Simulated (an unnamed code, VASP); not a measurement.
# HfZnO3 in two plane-wave programs, part 2 of 2

One calculation is typed for both programs; each brings its own data sets. How far apart do they land? The cell is generated by rule, not measured, and may not be a known phase. The cell is taken from a series of runs on this material, whose earlier steps may have relaxed, scaled, displaced or heated it; both programs get it as it stands.

VASP 6.6.1 and the unnamed code.

So far. Step 3 (unnamed code: single point, PBEsol, pair 1): The run ends at a pressure of -11.28 GPa, with forces up to 0.79 eV/Å.

## 4. Comparison

Known differences besides the potentials themselves: the data sets hold 112 valence electrons in the unnamed code (on its PAW soft_1 files) and 80 in VASP; the cutoff is 420 eV in the unnamed code and 600 eV in VASP; the unnamed code makes its cores anew for this functional, VASP keeps those of its PBE data sets. Total energies have different zeros and are not compared.

The two programs side by side:

| quantity | unnamed code | VASP | difference |
| --- | --- | --- | --- |
| pressure (GPa) | -11.28 | -13.03 | +1.74 |
| gap on the k mesh (eV) | 0.542 | 0.548 | -0.006 |

Forces (eV/Å; atoms numbered as in POSCAR):

| atom | unnamed code x, y, z | VASP x, y, z |
| --- | --- | --- |
| Zn1 | 0.000, 0.000, 0.000 | 0.000, 0.000, 0.000 |
| Zn2 | 0.000, 0.000, 0.000 | 0.000, 0.000, 0.000 |
| Hf3 | 0.000, 0.000, 0.000 | 0.000, 0.000, 0.000 |
| Hf4 | 0.000, 0.000, 0.000 | 0.000, 0.000, 0.000 |
| O5 | 0.000, 0.785, 0.000 | 0.000, 0.694, 0.000 |
| O6 | 0.000, -0.785, 0.000 | 0.000, -0.694, 0.000 |
| O7 | 0.000, 0.000, -0.785 | 0.000, 0.000, -0.694 |
| O8 | 0.000, 0.000, 0.785 | 0.000, 0.000, 0.694 |
| O9 | 0.000, 0.000, 0.000 | 0.000, 0.000, 0.000 |
| O10 | 0.000, 0.000, 0.000 | 0.000, 0.000, 0.000 |

The forces differ by 33 meV/Å r.m.s., which is 13.1 % of the r.m.s. force of 0.254 eV/Å (both taken over all components). A gap on the mesh is an upper bound, since the band edges may lie between its points; neither run holds spin-orbit coupling, which can move the band edges of a compound of Hf.

## 5. Further runs

Further runs change the set-up of one program: the unnamed code's method, potentials or start, or VASP's data sets, cutoff or form of LDA. The table gives the unnamed code less VASP for each quantity, since a change that brings one quantity closer may part another.

| run | r.m.s. force difference (meV/Å) | pressure (GPa) | gap on the k mesh (eV) |
| --- | --- | --- | --- |
| as above | 33 | 1.7 | -0.0060 |
| VASP with the data sets Zn_sv_GW, Hf_sv and O | 22 | 1.7 | -0.011 |

## 6. VASP: single point, PBEsol, pair 2

A single point takes one fixed geometry, so differences don't come from the geometry; what else differs is listed under the comparison. The cell compared in this pair holds 121.03 Å³, against 132.58 Å³ for the pair before.

File INCAR:

```
SYSTEM = HfZnO3
PREC = Accurate
ENCUT = 600
EDIFF = 1E-06
NELM = 120
ISMEAR = 0
SIGMA = 0.02
LREAL = .FALSE.
ALGO = Normal
GGA = PS
NBANDS = 50
LASPH = .TRUE.
LORBIT = 11
LWAVE = .FALSE.
LCHARG = .FALSE.
ISIF = 2
GGA_COMPAT = .FALSE.
EFERMI = MIDGAP
KPAR = 2
```

File POSCAR:

```
HfZnO3
1.0
    5.5496102838      0.0000000000      0.0000000000
    0.0000000000      5.5496102838      0.0000000000
    0.0000000000      0.0000000000      3.9296625994
Zn Hf O
2 2 6
Direct
    0.9992382723      0.5007329441      0.0000000000
    0.4992382723      0.9992670559      0.0000000000
    0.9997020506      0.0001576805      0.5000000000
    0.4997020506      0.4998423195      0.5000000000
    0.1583007877      0.6571097628      0.5000000000
    0.8421386183      0.3409475934      0.5000000000
    0.3421386183      0.1590524066      0.5000000000
    0.6583007877      0.8428902372      0.5000000000
    0.0059973431      0.9960021247      0.0000000000
    0.5059973431      0.5039978753      0.0000000000
```

File KPOINTS:

```
Automatic mesh
0
Gamma
6 6 8
0 0 0
```

The projector-augmented-wave data sets are Zn, Hf_pv and O (PBE family, release 64).

Run with:

```bash
$ mpirun -np 2 vasp_std
```

Numbers of over 12 decimals in the logs are rounded to 6 here.

Log:

```text
[banner, memory and clock lines left out]
running    2 mpi-ranks, on    1 nodes
[...]
[... a notice as in an earlier step ...]

 LDA part: xc-table for (Slater+PW92), standard interpolation
 POSCAR, INCAR and KPOINTS ok, starting setup
[...]
entering main loop
       N       E                     dE             d eps       ncg     rms          rms(c)
DAV:   1     0.900861201671E+03    0.90086E+03   -0.42556E+04  8000   0.211E+03
DAV:   2     0.421843193022E+02   -0.85868E+03   -0.80657E+03  8592   0.541E+02
DAV:   3    -0.870332617904E+02   -0.12922E+03   -0.12361E+03  9294   0.188E+02
DAV:   4    -0.930955437267E+02   -0.60623E+01   -0.60119E+01  9350   0.419E+01
[...]
DAV:  13    -0.789051219600E+02   -0.21338E-04   -0.30936E-04  9160   0.807E-02    0.108E-01
DAV:  14    -0.789051065803E+02    0.15380E-04   -0.68751E-05  9072   0.413E-02    0.248E-02
DAV:  15    -0.789051064898E+02    0.90514E-07   -0.63899E-06  9864   0.163E-02
   1 F= -.78905106E+02 E0= -.78905106E+02  d E =-.323888E-86
```

From OUTCAR (step 6):

```text
  Total       -1.4381876     -1.4014184     -1.4996526      0.0000000      0.0000000      0.0000000
  in kB      -19.0390764    -18.5523172    -19.8527660      0.0000000      0.0000000      0.0000000
  external PRESSURE =     -19.1480532 kB  Pullay stress =       0.0000000 kB

 POSITION                                       TOTAL-FORCE (eV/Angst)
 -----------------------------------------------------------------------------------
      5.54538      2.77887      0.00000        -0.059758      0.057129      0.000000
      2.77058      5.54554      0.00000        -0.059758     -0.057129      0.000000
      5.54796      0.00088      1.96483        -0.052520      0.027063      0.000000
      2.77315      2.77393      1.96483        -0.052520     -0.027063      0.000000
      0.87851      3.64670      1.96483         0.084280      0.058647      0.000000
      4.67354      1.89213      1.96483        -0.074670     -0.096772      0.000000
      1.89874      0.88268      1.96483        -0.074670      0.096772      0.000000
      3.65331      4.67771      1.96483         0.084280     -0.058647      0.000000
      0.03328      5.52742      0.00000         0.102668     -0.068520      0.000000
      2.80809      2.79699      0.00000         0.102668      0.068520      0.000000
 -----------------------------------------------------------------------------------
    total drift:                                0.000241      0.000000      0.000001

  FREE ENERGIE OF THE ION-ELECTRON SYSTEM (eV)
  ---------------------------------------------------
  free  energy   TOTEN  =       -78.9051064898 eV

  energy  without entropy=      -78.9051064898  energy(sigma->0) =      -78.90510649

[... 3 further parts left out ...]
[key lines of the parts left out:]
E-fermi :   2.3113
```

The run ends at a pressure of -1.91 GPa, with forces up to 0.12 eV/Å.

## 7. The unnamed code: single point, PBEsol, pair 2

The same cell, functional, mesh and smearing now go to the unnamed code, which takes its cutoff from its data sets.

The cell is taken from a series of runs on this material, whose earlier steps may have relaxed, scaled, displaced or heated it; both programs get it as it stands.

File input.yaml:

```yaml
crystal:
  lattice:
    - [5.5496102838, 0.0, 0.0]
    - [0.0, 5.5496102838, 0.0]
    - [0.0, 0.0, 3.9296625994]
  atoms:
    - { symbol: Zn, position: [-0.0007617277, 0.5007329441, 0.0] }
    - { symbol: Zn, position: [0.4992382723, -0.0007329441, 0.0] }
    - { symbol: Hf, position: [-0.0002979494, 0.0001576805, 0.5] }
    - { symbol: Hf, position: [0.4997020506, 0.4998423195, 0.5] }
    - { symbol: O, position: [0.1583007877, 0.6571097628, 0.5] }
    - { symbol: O, position: [0.8421386183, 0.3409475934, 0.5] }
    - { symbol: O, position: [0.3421386183, 0.1590524066, 0.5] }
    - { symbol: O, position: [0.6583007877, 0.8428902372, 0.5] }
    - { symbol: O, position: [0.0059973431, -0.0039978753, 0.0] }
    - { symbol: O, position: [0.5059973431, 0.5039978753, 0.0] }
kpoints:
  mp_grid: { grid: [6, 6, 8] }
hamiltonian:
  xc: pbesol
  pseudopotentials: { kind: paw, paw: { folder: soft_1 }, xc_functional: pbe }
scf:
  occupations: { method: gaussian, width: 0.02 }
output:
  forces: true
  stress: true
  eigenvalues: true
```

Run with:

```bash
$ dft run input.yaml --threads 8 --pin off --max-ram 16384MiB --backend cpu --events-out ev --progress --plain --runs-dir out
```

Log:

```text
[...]
Crystal: 10 atoms, lattice volume = 121.026 Å³
Basis set: ecut = 420 eV, 2393 PW (Γ), exchange–correlation on 80×80×54 points (8 copies of the dense FFT grid, shifted against one another)
Bands: 68, of which v1, the nominal top of the filled ones, is band 56 counted from 1 (55 counted from 0)
Symmetry: 4 space group operations
[...]
k-points: 80 of 288 (time reversal used)
[...]
k-point 0: bands = [... 52 lower, 9.2487, 9.5472, 9.9643, 9.9647, 10.5898, 12.6782, 14.2790, 14.2996, ... 5 higher]
  k-point 1: bands = [... 52 lower, 9.0051, 9.0060, 9.9963, 9.9967, 11.1278, 12.8068, 14.6741, 14.6820, ... 5 higher]
  k-point 2: bands = [... 52 lower, 9.3821, 9.3850, 10.0609, 10.0612, 12.2249, 12.9944, 15.2408, 15.5343, ... 5 higher]
  k-point 79: bands = [... 52 lower, 8.9872, 8.9872, 9.3267, 9.3267, 14.0330, 14.0330, 15.3327, 15.3327, ... 5 higher]
[key lines of the parts left out:]
SCF converged after 10 iterations
Free energy (F): -41132.029522 eV
Fermi energy:    10.336233 eV
P = ⅓ Tr σ = -0.0426 GPa (-0.426 kbar)
```

It took 11 s on 8 threads of Arm Neoverse V2, shared host; peak memory 0.91 GiB.

The run ends at a pressure of -0.04 GPa, with forces up to 0.14 eV/Å.

## 8. Differences

What differs besides the data sets and the points named for the pairs above, as far as they apply: the data sets hold 112 valence electrons in the unnamed code (on its PAW soft_1 files) and 80 in VASP. Total energies have different zeros and are not compared.

Compared:

| quantity | unnamed code | VASP | difference |
| --- | --- | --- | --- |
| pressure (GPa) | -0.04 | -1.91 | +1.87 |
| gap on the k mesh (eV) | 0.508 | 0.552 | -0.044 |

Forces (eV/Å; atoms numbered as in POSCAR):

| atom | unnamed code x, y, z | VASP x, y, z |
| --- | --- | --- |
| Zn1 | -0.060, 0.058, 0.000 | -0.060, 0.057, 0.000 |
| Zn2 | -0.060, -0.058, 0.000 | -0.060, -0.057, 0.000 |
| Hf3 | -0.063, 0.033, 0.000 | -0.053, 0.027, 0.000 |
| Hf4 | -0.063, -0.033, 0.000 | -0.053, -0.027, 0.000 |
| O5 | 0.006, -0.019, 0.000 | 0.084, 0.059, 0.000 |
| O6 | 0.003, -0.018, 0.000 | -0.075, -0.097, 0.000 |
| O7 | 0.003, 0.018, 0.000 | -0.075, 0.097, 0.000 |
| O8 | 0.006, 0.019, 0.000 | 0.084, -0.059, 0.000 |
| O9 | 0.114, -0.076, 0.000 | 0.103, -0.069, 0.000 |
| O10 | 0.114, 0.076, 0.000 | 0.103, 0.069, 0.000 |

The forces differ by 40 meV/Å r.m.s., which is 69.4 % of the r.m.s. force of 0.058 eV/Å (both taken over all components). A gap on the mesh is an upper bound, since the band edges may lie between its points; neither run holds spin-orbit coupling, which can move the band edges of a compound of Hf.

## 9. VASP: single point, PBEsol, pair 3

A single point takes one fixed geometry, so differences don't come from the geometry; what else differs is listed under the comparison.

INCAR is that of step 6.

File POSCAR:

```
HfZnO3
1.0
    5.5496102838      0.0000000000      0.0000000000
    0.0000000000      5.5496102838      0.0000000000
    0.0000000000      0.0000000000      3.9296625994
Zn Hf O
2 2 6
Direct
    0.9984765446      0.5014658881      0.0000000000
    0.4984765446      0.9985341119      0.0000000000
    0.9994041013      0.0003153609      0.5000000000
    0.4994041013      0.4996846391      0.5000000000
    0.1585204907      0.6561384409      0.5000000000
    0.8423583213      0.3399762715      0.5000000000
    0.3423583213      0.1600237285      0.5000000000
    0.6585204907      0.8438615591      0.5000000000
    0.0119946862      0.9920042494      0.0000000000
    0.5119946862      0.5079957506      0.0000000000
```

KPOINTS is that of step 6.

Run with:

```bash
$ mpirun -np 2 vasp_std
```

Log:

```text
[... set-up lines as in an earlier step ...]
 entering main loop
       N       E                     dE             d eps       ncg     rms          rms(c)
DAV:   1     0.900727192465E+03    0.90073E+03   -0.42497E+04  8000   0.210E+03
DAV:   2     0.439634365661E+02   -0.85676E+03   -0.80514E+03  8536   0.541E+02
DAV:   3    -0.869439768313E+02   -0.13091E+03   -0.12510E+03  9380   0.189E+02
DAV:   4    -0.931012033364E+02   -0.61572E+01   -0.61086E+01  9362   0.423E+01
[...]
DAV:  13    -0.789220710561E+02   -0.19735E-04   -0.31404E-04  9214   0.811E-02    0.107E-01
DAV:  14    -0.789220559349E+02    0.15121E-04   -0.69897E-05  9062   0.410E-02    0.228E-02
DAV:  15    -0.789220559654E+02   -0.30496E-07   -0.57963E-06  9560   0.137E-02
   1 F= -.78922056E+02 E0= -.78922056E+02  d E =-.176212E-87
```

From OUTCAR (step 9):

```text
  Total       -1.4768478     -1.3310467     -1.8180250      0.0000000      0.0000000      0.0000000
  in kB      -19.5508703    -17.6207194    -24.0674562      0.0000000      0.0000000      0.0000000
  external PRESSURE =     -20.4130153 kB  Pullay stress =       0.0000000 kB

 POSITION                                       TOTAL-FORCE (eV/Angst)
 -----------------------------------------------------------------------------------
      5.54116      2.78294      0.00000        -0.119108      0.114047      0.000000
      2.76635      5.54148      0.00000        -0.119108     -0.114047      0.000000
      5.54630      0.00175      1.96483        -0.097254      0.048974      0.000000
      2.77150      2.77306      1.96483        -0.097254     -0.048974      0.000000
      0.87973      3.64131      1.96483         0.092291      0.038669      0.000000
      4.67476      1.88674      1.96483        -0.073791     -0.113416      0.000000
      1.89996      0.88807      1.96483        -0.073791      0.113416      0.000000
      3.65453      4.68310      1.96483         0.092291     -0.038669      0.000000
      0.06657      5.50524      0.00000         0.197862     -0.131652      0.000000
      2.84137      2.81918      0.00000         0.197862      0.131652      0.000000
 -----------------------------------------------------------------------------------
    total drift:                                0.000145     -0.000000     -0.000015

  FREE ENERGIE OF THE ION-ELECTRON SYSTEM (eV)
  ---------------------------------------------------
  free  energy   TOTEN  =       -78.9220559654 eV

  energy  without entropy=      -78.9220559654  energy(sigma->0) =      -78.92205597

[... 2 parts as in an earlier step ...]

[... 1 further part left out ...]
[key lines of the parts left out:]
E-fermi :   2.3152
```

The run ends at a pressure of -2.04 GPa, with forces up to 0.24 eV/Å.

## 10. The unnamed code: single point, PBEsol, pair 3

The same cell, functional, mesh and smearing now go to the unnamed code, which takes its cutoff from its data sets.

The cell is taken from a series of runs on this material, whose earlier steps may have relaxed, scaled, displaced or heated it; both programs get it as it stands.

input.yaml, the sections that differ from step 7:

```yaml
crystal:
  lattice:
    - [5.5496102838, 0.0, 0.0]
    - [0.0, 5.5496102838, 0.0]
    - [0.0, 0.0, 3.9296625994]
  atoms:
    - { symbol: Zn, position: [-0.0015234554, 0.5014658881, 0.0] }
    - { symbol: Zn, position: [0.4984765446, -0.0014658881, 0.0] }
    - { symbol: Hf, position: [-0.0005958987, 0.0003153609, 0.5] }
    - { symbol: Hf, position: [0.4994041013, 0.4996846391, 0.5] }
    - { symbol: O, position: [0.1585204907, 0.6561384409, 0.5] }
    - { symbol: O, position: [0.8423583213, 0.3399762715, 0.5] }
    - { symbol: O, position: [0.3423583213, 0.1600237285, 0.5] }
    - { symbol: O, position: [0.6585204907, 0.8438615591, 0.5] }
    - { symbol: O, position: [0.0119946862, -0.0079957506, 0.0] }
    - { symbol: O, position: [0.5119946862, 0.5079957506, 0.0] }
# kpoints, hamiltonian, scf, output: as in step 7
```

Run with:

```bash
$ dft run input.yaml --threads 8 --pin off --max-ram 16384MiB --backend cpu --events-out ev --progress --plain --runs-dir out
```

Log:

```text
[...]
Crystal: 10 atoms, lattice volume = 121.026 Å³
Basis set: ecut = 420 eV, 2393 PW (Γ), exchange–correlation on 80×80×54 points (8 copies of the dense FFT grid, shifted against one another)
Bands: 68, of which v1, the nominal top of the filled ones, is band 56 counted from 1 (55 counted from 0)
Symmetry: 4 space group operations
[...]
k-points: 80 of 288 (time reversal used)
[...]
k-point 0: bands = [... 52 lower, 9.2575, 9.5007, 9.9654, 9.9670, 10.5961, 12.6872, 14.2788, 14.3600, ... 5 higher]
  k-point 1: bands = [... 52 lower, 9.0100, 9.0134, 9.9973, 9.9989, 11.1341, 12.8135, 14.6718, 14.7035, ... 5 higher]
  k-point 2: bands = [... 52 lower, 9.3753, 9.3867, 10.0618, 10.0630, 12.2288, 13.0002, 15.2279, 15.5256, ... 5 higher]
  k-point 79: bands = [... 52 lower, 8.9903, 8.9903, 9.3279, 9.3279, 14.0350, 14.0350, 15.3287, 15.3287, ... 5 higher]
[key lines of the parts left out:]
SCF converged after 11 iterations
Free energy (F): -41132.048146 eV
Fermi energy:    10.340284 eV
P = ⅓ Tr σ = -0.1821 GPa (-1.821 kbar)
```

Wall time 11 s (8 threads of Arm Neoverse V2, shared host); peak memory 0.91 GiB.

The run ends at a pressure of -0.18 GPa, with forces up to 0.26 eV/Å.

## 11. Differences

What differs besides the data sets and the points named for the pairs above, as far as they apply: the data sets hold 112 valence electrons in the unnamed code (on its PAW soft_1 files) and 80 in VASP. Total energies have different zeros and are not compared.

The two programs side by side:

| quantity | unnamed code | VASP | difference |
| --- | --- | --- | --- |
| pressure (GPa) | -0.18 | -2.04 | +1.86 |
| gap on the k mesh (eV) | 0.512 | 0.556 | -0.044 |

Forces (eV/Å; atoms numbered as in POSCAR):

| atom | unnamed code x, y, z | VASP x, y, z |
| --- | --- | --- |
| Zn1 | -0.119, 0.115, 0.000 | -0.119, 0.114, 0.000 |
| Zn2 | -0.119, -0.115, 0.000 | -0.119, -0.114, 0.000 |
| Hf3 | -0.117, 0.060, 0.000 | -0.097, 0.049, 0.000 |
| Hf4 | -0.117, -0.060, 0.000 | -0.097, -0.049, 0.000 |
| O5 | 0.013, -0.038, 0.000 | 0.092, 0.039, 0.000 |
| O6 | 0.003, -0.035, 0.000 | -0.074, -0.113, 0.000 |
| O7 | 0.003, 0.035, 0.000 | -0.074, 0.113, 0.000 |
| O8 | 0.013, 0.038, 0.000 | 0.092, -0.039, 0.000 |
| O9 | 0.221, -0.146, 0.000 | 0.198, -0.132, 0.000 |
| O10 | 0.221, 0.146, 0.000 | 0.198, 0.132, 0.000 |

The forces differ by 41 meV/Å r.m.s., which is 45.4 % of the r.m.s. force of 0.091 eV/Å (both taken over all components). A gap on the mesh is an upper bound, since the band edges may lie between its points; neither run holds spin-orbit coupling, which can move the band edges of a compound of Hf.

## 12. What came out

```
r.m.s. force difference (single point, PBEsol, pair 1)         : 13 % of the r.m.s. force
difference in pressure (single point, PBEsol, pair 1)          : 1.7 GPa
r.m.s. force difference (single point, PBEsol, pair 2)         : 40 meV/Å
difference in pressure (single point, PBEsol, pair 2)          : 1.9 GPa
difference in gap on the k mesh (single point, PBEsol, pair 2) : -0.044 eV
r.m.s. force difference (single point, PBEsol, pair 3)         : 41 meV/Å
difference in pressure (single point, PBEsol, pair 3)          : 1.9 GPa
difference in gap on the k mesh (single point, PBEsol, pair 3) : -0.044 eV
```

**Reading.** The r.m.s. force difference is 13 % of the r.m.s. force (single point, PBEsol, pair 1), beyond the 3 % picked in this series as the mark of a large difference. The data sets hold unlike numbers of valence electrons (112 in the unnamed code and 80 in VASP), so part of the differences may come from the potentials. By the marks of this series, far apart in the single point, PBEsol, pair 1 pair: the r.m.s. force difference, 13 % of the r.m.s. force and the difference in pressure, 1.7 GPa. Single point, PBEsol, pair 1, VASP with the data sets Zn_sv_GW, Hf_sv and O: r.m.s. force difference goes from 33 to 22 meV/Å; the difference in gap on the k mesh goes from -0.0060 to -0.011 eV. By the marks of this series, far apart in the single point, PBEsol, pair 2 pair: the r.m.s. force difference, 40 meV/Å and the difference in pressure, 1.9 GPa. What causes the difference of the single point, PBEsol, pair 2 pair stays open here. By the marks of this series, far apart in the single point, PBEsol, pair 3 pair: the r.m.s. force difference, 41 meV/Å and the difference in pressure, 1.9 GPa. 4 further pairs of this series are not shown here. Such differences can come from data sets, numerical settings and the points named under the comparisons, not from the functional's error against experiment.

[Lines on the potential files, build, host, timing and source positions are cut from VASP's logs without a mark.]

[Logs are printed without paths, hosts, clocks, repeated set-up lines and the standing remarks that a program may print on its own settings, such as how far it seeks lower states.]

[Hosts, paths, dates, database ids (printed as entryN), source tags and the programs' standing remarks are cut or masked in the printed files.]

[VASP runs that did not converge can be left out without a line of their own.]
